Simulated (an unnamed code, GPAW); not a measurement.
## Geometry or basis: what sets the conductance of furan-2,5-dithiol between two Pt chains

How well does furan-2,5-dithiol between two Pt chains conduct once its atoms have relaxed, and how much do cheaper levels lose?

Calculated with GPAW 26.7.0 and the unnamed code; unnamed-code plane waves; relaxation of the junction with the lead ends held; PAW set soft_1, in the first sound run; inputs show where later runs differ.

### Step 1. The starting structure

The cell holds 25 atoms: 16 Pt, 2 S, 4 C, 1 O and 2 H. Cell: a = 14.088 Å, b = 9.000 Å, c = 44.071 Å, α = 90.0°, β = 90.0°, γ = 90.0°. Regions: left lead, 8 atoms (8 Pt); channel, 9 atoms (2 S, 4 C, 1 O and 2 H); right lead, 8 atoms (8 Pt). Vacuum lies along a and b. The structure is stacked along c, and the current runs across the ab planes.

### Step 2. Relaxing the atoms

Transmission follows bond lengths closely, so the atoms between the held lead ends are relaxed first, from a slightly shaken start that lets symmetry break.

Contents of input.yaml:

```yaml
crystal:
  lattice:
    - [14.0880625097, 0.0, 0.0]
    - [0.0, 9.0, 0.0]
    - [0.0, 0.0, 44.0706684598]
  atoms:
    - { symbol: Pt, position: [0.5, 0.5, 0.0272289947] }
    - { symbol: Pt, position: [0.5, 0.5, 0.0816869842] }
    - { symbol: Pt, position: [0.5, 0.5, 0.1361449737] }
    - { symbol: Pt, position: [0.5, 0.5, 0.1906029632] }
    - { symbol: Pt, position: [0.5, 0.5, 0.2450609527] }
    - { symbol: Pt, position: [0.5, 0.5, 0.2995189422] }
    - { symbol: Pt, position: [0.5007539142, 0.4999834488, 0.3536150597] }
    - { symbol: Pt, position: [0.4951521372, 0.5000623846, 0.4090662042] }
    - { symbol: S, position: [0.3574702631, 0.4982107311, 0.4364521143] }
    - { symbol: C, position: [0.3775665951, 0.4992375092, 0.4738231592] }
    - { symbol: O, position: [0.464264756, 0.4991492898, 0.4863372489] }
    - { symbol: H, position: [0.2332894115, 0.503964415, 0.4935575167] }
    - { symbol: C, position: [0.3059135951, 0.4981685464, 0.4968445446] }
    - { symbol: C, position: [0.4532502314, 0.4987038191, 0.517524924] }
    - { symbol: C, position: [0.3581421472, 0.5000445693, 0.5231971767] }
    - { symbol: S, position: [0.5485777861, 0.4976817639, 0.541094789] }
    - { symbol: H, position: [0.3269576868, 0.5051984466, 0.5473124969] }
    - { symbol: Pt, position: [0.5005474918, 0.5003998756, 0.5919004197] }
    - { symbol: Pt, position: [0.5019675772, 0.4981636586, 0.6470908082] }
    - { symbol: Pt, position: [0.5, 0.5, 0.7004810578] }
    - { symbol: Pt, position: [0.5, 0.5, 0.7549390473] }
    - { symbol: Pt, position: [0.5, 0.5, 0.8093970368] }
    - { symbol: Pt, position: [0.5, 0.5, 0.8638550263] }
    - { symbol: Pt, position: [0.5, 0.5, 0.9183130158] }
    - { symbol: Pt, position: [0.5, 0.5, 0.9727710053] }
kpoints:
  mp_grid: { grid: [1, 1, 2] }
hamiltonian:
  xc: pbe
  pseudopotentials: { kind: paw, paw: { folder: soft_1 } }
scf:
  occupations: { method: fermi_dirac, width: 0.1 }
relax:
  f_tol: 0.03
  max_steps: 80
  constraints: [{ sites: [0, 1, 2, 3, 4, 5, 19, 20, 21, 22, 23, 24] }]
```

The run is started by

```bash
$ dft run input.yaml --threads 4 --pin off --max-ram 8192MiB --backend cpu --events-out ev --progress --plain --runs-dir out
```

Numbers of over 12 decimals in the logs are rounded to 6 here.

What it wrote:

```text
Engine: dft, aarch64-unknown-linux-gnu
Pseudopotentials: kind: paw
Pseudopotential: Pt, paw, valence charge 18, recommended cutoff 420 eV (normal), soft_1/Pt.paw
Pseudopotential: S, paw, valence charge 6, recommended cutoff 420 eV (normal), soft_1/S.paw
Pseudopotential: C, paw, valence charge 4, recommended cutoff 420 eV (normal), soft_1/C.paw
Pseudopotential: O, paw, valence charge 6, recommended cutoff 420 eV (normal), soft_1/O.paw
Pseudopotential: H, paw, valence charge 1, recommended cutoff 420 eV (normal), soft_1/H.paw
Functional definition: PBE
  parameter kappa = 0.804
  parameter beta = 0.066725
  exchange = pbe_x(kappa = kappa, mu = beta*pi^2/3)
  correlation = pbe_c(beta = beta)
Crystal: 25 atoms, lattice volume = 5587.833 Å³
Basis set: ecut = 420 eV, 109079 PW (Γ), exchange–correlation on 192×128×600 points (8 copies of the dense FFT grid, shifted against one another)
Bands: 195, of which v1, the nominal top of the filled ones, is band 162 counted from 1 (161 counted from 0)
Symmetry: 1 space group operations
Space group: P1 (ITA 1), of the structure as read, at distance tolerance 1.8e-4 Å
k-points: 2
Non-local potential: Pt, projectors of the file, l = 0: 3, l = 1: 2, l = 2: 2, l = 3: 1
Non-local potential: S, projectors of the file, l = 0: 2, l = 1: 2, l = 2: 1
Non-local potential: C, projectors of the file, l = 0: 2, l = 1: 2, l = 2: 1
Non-local potential: O, projectors of the file, l = 0: 2, l = 1: 2, l = 2: 1
Non-local potential: H, projectors of the file, l = 0: 2, l = 1: 1
PAW form: soft (Blöchl's): semilocal exchange-correlation on the pseudo side does not see the compensation charge
PAW one-centre angular grid: Pt, 590 points (default); XC on 64 Gauss nodes
PAW one-centre angular grid: S, 110 points (default); XC on 64 Gauss nodes
PAW one-centre angular grid: C, 110 points (default); XC on 64 Gauss nodes
PAW one-centre angular grid: O, 110 points (default); XC on 64 Gauss nodes
PAW one-centre angular grid: H, 110 points (default); XC on 64 Gauss nodes
Initial density: superposition of atomic densities (neutral atoms: chi_scale 0, normalization atom)
Initial wavefunctions: pseudopotential atomic-orbital guess
Functional: x = pbe(κ = 0.804, μ = 0.219515), c = pbe(β = 0.066725)
SCF iter   1: F=—  HF=-203768.891029 eV  |F-HF|=—  |Δ(HF+E_count)|=         —  Δρ=2.51e-2  dr2=4.69e1  ethr=3.10e-3  ⟨swp⟩=9.0  Hψ=1971  notcnv=0  defer=5
preconditioner: auto → LDOS  [metal: Δε(μ)=0.119 eV  Ē_g=5.274 eV  σ=0.100 eV  W_gap=0.29  n_scr=476 (ndim 8)  ℏωp=6.8 eV  f_vac=0.824  D(μ)=24.31/eV (n_scr^D=68)  β→1.0]
SCF iter   2: F=—  HF=-203766.455189 eV  |F-HF|=—  |Δ(HF+E_count)|=    2.44e0  Δρ=2.17e-2  dr2=1.05e2  ethr=3.10e-3  ⟨swp⟩=5.5  Hψ=1069  notcnv=0  defer=20
SCF iter   3: F=—  HF=-203759.196184 eV  |F-HF|=—  |Δ(HF+E_count)|=    7.26e0  Δρ=3.08e-3  dr2=1.27e0  ethr=3.10e-3  ⟨swp⟩=3.5  Hψ=920  notcnv=0  defer=21
SCF iter   4: F=—  HF=-203759.134088 eV  |F-HF|=—  |Δ(HF+E_count)|=   6.21e-2  Δρ=1.26e-3  dr2=1.60e-1  ethr=3.93e-4  ⟨swp⟩=3.0  Hψ=685  notcnv=0  defer=21
SCF iter   5: F=—  HF=-203759.123525 eV  |F-HF|=—  |Δ(HF+E_count)|=   1.06e-2  Δρ=6.90e-4  dr2=4.32e-2  ethr=4.93e-5  ⟨swp⟩=2.0  Hψ=676  notcnv=0  defer=21
SCF iter   6: F=—  HF=-203759.119395 eV  |F-HF|=—  |Δ(HF+E_count)|=   4.13e-3  Δρ=3.41e-4  dr2=1.03e-2  ethr=1.33e-5  ⟨swp⟩=3.0  Hψ=663  notcnv=0  defer=21
SCF iter   7: F=—  HF=-203759.118923 eV  |F-HF|=—  |Δ(HF+E_count)|=   4.72e-4  Δρ=1.22e-4  dr2=1.63e-3  ethr=3.19e-6  ⟨swp⟩=2.0  Hψ=455  notcnv=0  defer=21
SCF iter   8: F=—  HF=-203759.118940 eV  |F-HF|=—  |Δ(HF+E_count)|=   1.65e-5  Δρ=4.94e-5  dr2=2.98e-4  ethr=5.03e-7  ⟨swp⟩=2.5  Hψ=574  notcnv=0  defer=21
SCF iter   9: F=—  HF=-203759.118972 eV  |F-HF|=—  |Δ(HF+E_count)|=   3.24e-5  Δρ=2.37e-5  dr2=7.22e-5  ethr=9.19e-8  ⟨swp⟩=2.0  Hψ=433  notcnv=0  defer=21
SCF iter  10: F=-203759.118983 eV  HF=-203759.118985 eV  |F-HF|=1.98e-6  |Δ(HF+E_count)|=   1.29e-5  Δρ=1.07e-5  dr2=1.37e-5  ethr=6.94e-9  ⟨swp⟩=4.5  Hψ=1223  notcnv=0
SCF 1 converged in 10 iterations: F = -203759.118983 eV  dr2 = 1.37e-5
  greatest PAW one-centre occupation: 1.000 electrons in one spin orbital (limit 2), on the Pt atom at site 18 (counted from 0), in its partial waves of l = 0
relax step   1: F+E_penalty+E_count = -203759.11898284 eV  Δ(F+E_penalty+E_count) = +0.000e0 eV  max|allowed force component| = 3.274e0 eV/Å  Δτ_max = 0.0000 Å  (10 SCF iters, dr2 threshold 2.25e-5 eV, accepted)
Initial density: handed on by an earlier stage of this run
Initial wavefunctions: those handed on with the density
iter 1 solved again at ethr=2.35e-4 eV; its pass at ethr=3.10e-3 eV (dr2=7.63e-1 eV) is discarded
SCF iter   1: F=—  HF=-203759.712473 eV  |F-HF|=—  |Δ(HF+E_count)|=         —  Δρ=4.67e-3  dr2=7.56e-1  ethr=2.35e-4  ⟨swp⟩=1.0  Hψ=1561  notcnv=0  defer=20
preconditioner: auto → LDOS  [metal: Δε(μ)=0.119 eV  Ē_g=5.622 eV  σ=0.100 eV  W_gap=0.29  n_scr=476 (ndim 8)  ℏωp=6.9 eV  f_vac=0.832  D(μ)=29.55/eV (n_scr^D=94)  β→1.0]
SCF iter   2: F=—  HF=-203759.630739 eV  |F-HF|=—  |Δ(HF+E_count)|=   8.17e-2  Δρ=1.52e-3  dr2=1.74e-1  ethr=2.33e-4  ⟨swp⟩=2.0  Hψ=626  notcnv=0  defer=20
SCF iter   3: F=—  HF=-203759.594914 eV  |F-HF|=—  |Δ(HF+E_count)|=   3.58e-2  Δρ=5.31e-4  dr2=2.63e-2  ethr=5.38e-5  ⟨swp⟩=2.0  Hψ=665  notcnv=0  defer=20
SCF iter   4: F=—  HF=-203759.590359 eV  |F-HF|=—  |Δ(HF+E_count)|=   4.56e-3  Δρ=1.36e-4  dr2=2.28e-3  ethr=8.13e-6  ⟨swp⟩=3.0  Hψ=609  notcnv=0  defer=20
SCF iter   5: F=—  HF=-203759.590326 eV  |F-HF|=—  |Δ(HF+E_count)|=   3.27e-5  Δρ=6.36e-5  dr2=5.44e-4  ethr=7.05e-7  ⟨swp⟩=2.0  Hψ=565  notcnv=0  defer=20
SCF iter   6: F=-203759.590320 eV  HF=-203759.590373 eV  |F-HF|=5.39e-5  |Δ(HF+E_count)|=   4.74e-5  Δρ=2.96e-5  dr2=9.85e-5  ethr=3.09e-8  ⟨swp⟩=3.0  Hψ=1383  notcnv=0
SCF 2 converged in 6 iterations: F = -203759.590320 eV  dr2 = 9.85e-5
relax step   2: F+E_penalty+E_count = -203759.59031961 eV  Δ(F+E_penalty+E_count) = -4.713e-1 eV  max|allowed force component| = 1.424e0 eV/Å  Δτ_max = 0.1917 Å  (6 SCF iters, dr2 threshold 1.00e-4 eV, accepted)
SCF iter   1: F=—  HF=-203759.928133 eV  |F-HF|=—  |Δ(HF+E_count)|=         —  Δρ=3.12e-3  dr2=5.14e-1  ethr=1.31e-3  ⟨swp⟩=5.0  Hψ=825  notcnv=0  defer=25
preconditioner: auto → LDOS  [metal: Δε(μ)=0.039 eV  Ē_g=5.618 eV  σ=0.100 eV  W_gap=0.10  n_scr=476 (ndim 8)  ℏωp=6.9 eV  f_vac=0.832  D(μ)=29.00/eV (n_scr^D=94)  β→1.0]
SCF iter   2: F=—  HF=-203759.884437 eV  |F-HF|=—  |Δ(HF+E_count)|=   4.37e-2  Δρ=1.52e-3  dr2=2.17e-1  ethr=1.59e-4  ⟨swp⟩=2.0  Hψ=751  notcnv=0  defer=26
[...]
[... from here on, the SCF cycles and remarks between the steps are left out ...]
relax step   4: F+E_penalty+E_count = -203759.99868385 eV  Δ(F+E_penalty+E_count) = -1.696e-1 eV  max|allowed force component| = 3.771e-1 eV/Å  Δτ_max = 0.1963 Å  (7 SCF iters, dr2 threshold 1.57e-5 eV, accepted)
relax step   5: F+E_penalty+E_count = -203760.13997492 eV  Δ(F+E_penalty+E_count) = -1.413e-1 eV  max|allowed force component| = 3.121e-1 eV/Å  Δτ_max = 0.1956 Å  (8 SCF iters, dr2 threshold 1.25e-5 eV, accepted)
relax step   6: F+E_penalty+E_count = -203760.26096427 eV  Δ(F+E_penalty+E_count) = -1.210e-1 eV  max|allowed force component| = 2.190e-1 eV/Å  Δτ_max = 0.2000 Å  (7 SCF iters, dr2 threshold 6.68e-5 eV, accepted)
relax step   7: F+E_penalty+E_count = -203760.33940805 eV  Δ(F+E_penalty+E_count) = -7.844e-2 eV  max|allowed force component| = 1.264e-1 eV/Å  Δτ_max = 0.2000 Å  (8 SCF iters, dr2 threshold 2.36e-5 eV, accepted)
relax step   8: F+E_penalty+E_count = -203760.35949036 eV  Δ(F+E_penalty+E_count) = -2.008e-2 eV  max|allowed force component| = 2.917e-1 eV/Å  Δτ_max = 0.2000 Å  (9 SCF iters, dr2 threshold 5.32e-6 eV, accepted)
relax step   9: F+E_penalty+E_count = -203760.37485209 eV  Δ(F+E_penalty+E_count) = -1.536e-2 eV  max|allowed force component| = 6.819e-2 eV/Å  Δτ_max = 0.0890 Å  (7 SCF iters, dr2 threshold 2.83e-5 eV, accepted)
relax step  10: F+E_penalty+E_count = -203760.37228161 eV  Δ(F+E_penalty+E_count) = +2.570e-3 eV  max|allowed force component| = 8.957e-2 eV/Å  Δτ_max = 0.0472 Å  (9 SCF iters, rejected (line search))
relax step  11: F+E_penalty+E_count = -203760.37630271 eV  Δ(F+E_penalty+E_count) = -1.451e-3 eV  max|allowed force component| = 3.281e-2 eV/Å  Δτ_max = 0.0236 Å  (9 SCF iters, accepted)
relax step  12: F+E_penalty+E_count = -203760.37696938 eV  Δ(F+E_penalty+E_count) = -6.667e-4 eV  max|allowed force component| = 2.258e-2 eV/Å  Δτ_max = 0.0314 Å  (9 SCF iters, accepted)
relax step  13: F+E_penalty+E_count = -203760.37730589 eV  Δ(F+E_penalty+E_count) = -3.365e-4 eV  max|allowed force component| = 2.864e-2 eV/Å  Δτ_max = 0.0365 Å  (9 SCF iters, accepted)
relax step  14: F+E_penalty+E_count = -203760.37737196 eV  Δ(F+E_penalty+E_count) = -6.606e-5 eV  max|allowed force component| = 3.114e-2 eV/Å  Δτ_max = 0.0457 Å  (9 SCF iters, accepted)
relax step  15: F+E_penalty+E_count = -203760.37757442 eV  Δ(F+E_penalty+E_count) = -2.025e-4 eV  max|allowed force component| = 1.639e-2 eV/Å  Δτ_max = 0.0120 Å  (6 SCF iters, dr2 threshold 9.70e-7 eV, accepted)
iter 1 solved again at ethr=2.55e-10 eV; its pass at ethr=3.10e-3 eV (dr2=8.26e-7 eV) is discarded
SCF iter   1: F=—  HF=-203760.377587 eV  |F-HF|=—  |Δ(HF+E_count)|=         —  Δρ=2.52e-6  dr2=8.17e-7  ethr=2.55e-10  ⟨swp⟩=1.0  Hψ=916  notcnv=0  defer=22
preconditioner: auto → LDOS  [metal: Δε(μ)=0.142 eV  Ē_g=5.674 eV  σ=0.100 eV  W_gap=0.33  n_scr=476 (ndim 8)  ℏωp=6.9 eV  f_vac=0.831  D(μ)=30.97/eV (n_scr^D=104)  β→1.0]
SCF iter   2: F=—  HF=-203760.377575 eV  |F-HF|=—  |Δ(HF+E_count)|=   1.21e-5  Δρ=1.60e-6  dr2=3.24e-7  ethr=2.52e-10  ⟨swp⟩=2.0  Hψ=566  notcnv=0  defer=22
SCF iter   3: F=—  HF=-203760.377575 eV  |F-HF|=—  |Δ(HF+E_count)|=   2.08e-7  Δρ=1.34e-6  dr2=1.98e-7  ethr=1.00e-10  ⟨swp⟩=2.0  Hψ=633  notcnv=0  defer=22
SCF iter   4: F=-203760.377575 eV  HF=-203760.377575 eV  |F-HF|=1.35e-8  |Δ(HF+E_count)|=   1.62e-7  Δρ=2.44e-7  dr2=6.28e-9  ethr=3.09e-11  ⟨swp⟩=3.0  Hψ=1300  notcnv=0
SCF 16 converged in 4 iterations: F = -203760.377575 eV  dr2 = 6.28e-9
relax step  16: F+E_penalty+E_count = -203760.37757508 eV  Δ(F+E_penalty+E_count) = -6.626e-7 eV  max|allowed force component| = 1.644e-2 eV/Å  Δτ_max = 0.0000 Å  (4 SCF iters, accepted)
SCF converged after 4 iterations
Free energy (F): -203760.377575 eV
Harris-Foulkes:  -203760.377575 eV  (|F-HF|=1.35e-8)
Internal energy: -203759.338132 eV  (E = F + TS)
E sigma→0 (E₀):  -203759.857853 eV
Entropy (-TS):   -1.039443 eV (-41.578 meV/atom)
Fermi energy:    -4.450731 eV
--- Per-component energies (eV) ---
  E_band       = -10104.297137
  E_kinetic    = 10284.244919
  E_local      = -120435.161898  (includes V_loc(G=0)·N_el)
  E_nonlocal   = 3499.477585
  E_hartree    = 53270.472160
  E_xc         = -4119.509525
  E_vxc        = -4776.280951  (∫ρ·V_xc dr)
  E_paw        = -153541.065191  (= ΣΔE_a)
  E_vpaw       = -5217.536426  (= ΣTr[D̂ρ^β])
  E_aug_tail   = 0.016466  (compensation charges beyond the density's cutoff)
  E_ewald      = 7282.187353
  E_smearing   = -1.039443  (= −TS)
  E_closure    = -0.000000  (closes the sum)
  Σ components = -203760.377575   (vs F -203760.377575, Δ=0.00e0)
--- Forces (eV/Å), atoms counted from 1 ---
  atom   1  Pt     0.05672053    -0.00129948     0.00141861
  atom   2  Pt     0.08456529    -0.00330685    -0.04920963
  atom   3  Pt    -0.03105867     0.00073736    -0.00625974
  atom   4  Pt    -0.09220759     0.00014101     0.07400108
  atom   5  Pt    -0.16650937     0.00167314     0.07002847
  atom   6  Pt     0.25680448    -0.00244511    -0.13128303
  atom   7  Pt    -0.00006775    -0.00117067     0.00471483
  atom   8  Pt     0.00027815    -0.00061315    -0.00336510
  atom   9  S      0.00070877     0.00149998     0.01184748
  atom  10  C     -0.00721588     0.00054383    -0.00628459
  atom  11  O      0.00149744     0.00005174     0.00488010
  atom  12  H      0.00407400    -0.00067218     0.00101340
  atom  13  C      0.00545204    -0.00097063     0.00451754
  atom  14  C      0.01643945    -0.00197986    -0.00292181
  atom  15  C     -0.01272715     0.00156267    -0.00383153
  atom  16  S     -0.00958573     0.00066404    -0.00158009
  atom  17  H     -0.00041446     0.00050513    -0.00559773
  atom  18  Pt     0.00129029     0.00030049    -0.00482137
  atom  19  Pt     0.00189617    -0.00126650     0.00378442
  atom  20  Pt    -0.25214041     0.02189078     0.15066921
  atom  21  Pt     0.17036223    -0.01428074    -0.08147166
  atom  22  Pt     0.08878589    -0.00929142    -0.07810100
  atom  23  Pt     0.01850914    -0.00176535    -0.00843694
  atom  24  Pt    -0.08769683     0.00570424     0.05067220
  atom  25  Pt    -0.04776301     0.00378868     0.00562337
  max |Σ_I F_I| component: 6.49e-6 eV/Å
--- Relaxed structure (16 steps of the walk, 15 accepted, 0 SCFs on fresh bases) ---
  F+E_penalty+E_count = -203760.37757508 eV   max|allowed force component| = 1.644e-2 eV/Å
  atoms:
    - { symbol: Pt, position: [0.500000, 0.500000, 0.027229] }
    - { symbol: Pt, position: [0.500000, 0.500000, 0.081687] }
    - { symbol: Pt, position: [0.500000, 0.500000, 0.1361449737] }
    - { symbol: Pt, position: [0.500000, 0.500000, 0.190603] }
    - { symbol: Pt, position: [0.500000, 0.500000, 0.245061] }
    - { symbol: Pt, position: [0.500000, 0.500000, 0.299519] }
    - { symbol: Pt, position: [0.422387, 0.500076, 0.347806] }
    - { symbol: Pt, position: [0.471799, 0.498473, 0.400881] }
    - { symbol: S, position: [0.381078, 0.499468, 0.440805] }
    - { symbol: C, position: [0.403366, 0.499285, 0.478937] }
    - { symbol: O, position: [0.486936, 0.497584, 0.495105] }
    - { symbol: H, position: [0.251914, 0.502489, 0.492936] }
    - { symbol: C, position: [0.325991, 0.501020, 0.499675] }
    - { symbol: C, position: [0.462863, 0.498323, 0.525998] }
    - { symbol: C, position: [0.363007, 0.500447, 0.528604] }
    - { symbol: S, position: [0.551311, 0.496688, 0.552288] }
    - { symbol: H, position: [0.325110, 0.501290, 0.550043] }
    - { symbol: Pt, position: [0.506958, 0.499800, 0.600279] }
    - { symbol: Pt, position: [0.572809, 0.488960, 0.651353] }
    - { symbol: Pt, position: [0.500000, 0.500000, 0.700481] }
    - { symbol: Pt, position: [0.500000, 0.500000, 0.7549390473] }
    - { symbol: Pt, position: [0.500000, 0.500000, 0.809397] }
    - { symbol: Pt, position: [0.500000, 0.500000, 0.863855] }
    - { symbol: Pt, position: [0.500000, 0.500000, 0.918313] }
    - { symbol: Pt, position: [0.500000, 0.500000, 0.972771] }
```

Run time: 8.9 min. Hardware: 4 threads of Arm Neoverse V2, shared host; peak memory 6.2 GiB; 34 min of CPU time.

Relaxation path:

```tsv
step	energy less that of the first step (eV)	largest force component (eV/Å)
1	0.0000	3.2738
2	-0.4713	1.4239
3	-0.7101	0.4222
4	-0.8797	0.3771
5	-1.0210	0.3121
6	-1.1420	0.2190
7	-1.2204	0.1264
8	-1.2405	0.2917
9	-1.2559	0.0682
10	-1.2533	0.0896
11	-1.2573	0.0328
12	-1.2580	0.0226
13	-1.2583	0.0286
14	-1.2584	0.0311
15	-1.2586	0.0164
16	-1.2586	0.0164
```

Relaxation step 10 was tried and not accepted.

The atoms that moved most (Å):

```tsv
atom	dx	dy	dz	length
Pt7	-1.104	0.001	-0.256	1.133
Pt19	0.998	-0.083	0.188	1.019
O11	0.319	-0.014	0.386	0.502
S16	0.039	-0.009	0.493	0.495
Pt8	-0.329	-0.014	-0.361	0.488
C10	0.363	0.000	0.225	0.428
C14	0.135	-0.003	0.373	0.397
S9	0.333	0.011	0.192	0.384
```

This step gave:

- free energy: -203760.3776 eV
- smearing term TS: 1.039 eV
- symmetry operations: 1

The relaxation lowered the energy of the cell by 1.26 eV.

(Part 1 of 4 ends here.)

[Logs are printed without paths, hosts, clocks, repeated set-up lines and the standing remarks that a program may print on its own settings, such as how far it seeks lower states.]

[Hosts, paths, dates, database ids (printed as entryN), source tags and the programs' standing remarks are cut or masked in the printed files.]
